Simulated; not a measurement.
# Two states of CrBrO

```xyz
6
Lattice="3.9644 0.0290 -0.1449 0.0242 3.2734 0.0225 -0.3136 0.0581 8.2728" Properties=species:S:1:pos:R:3 pbc="T T T"
Cr    0.8716    0.8569    0.7546
Cr    2.6612    2.5455    7.3120
O     0.7902    2.4550    7.8715
O     3.0263    0.7237    0.1902
Br    0.9123    2.4371    2.7116
Br    2.8494    0.8054    5.5867
```

Level: PBE; 420 eV; 5×6×2 (shifted by 0, 0.5, 0 steps) mesh; fermi-dirac occupations (width 0.1 eV); the program, fixed geometry.

State A: Cr1 up, Cr2 up (collinear spin). State B: Cr1 up, Cr2 down (collinear spin).

Q: Compare the two self-consistent states.

A: State B is lower by 8.1 meV an atom at zero smearing.

```
state  free energy (meV/atom)  largest moment in a small sphere (μB)  net moment (μB/cell)  gap on mesh (eV)  pressure (GPa)  largest force (eV/Å)
    A                     7.7                                   2.32                  6.00              0.48             4.0                  2.38
    B                     0.0                                   2.25                  0.00              0.91             3.3                  2.01
```

Origin: a strained cell with displaced atoms, so it need not be a known compound. Caveats: an odd or shifted mesh can miss the band edges, so this level's true gap may be smaller; atoms or cell far from equilibrium.

Run times: two timed runs behind this (inputs of 6 atoms) took 38 s of wall time each, on one thread (processor not recorded). The program was a development build.
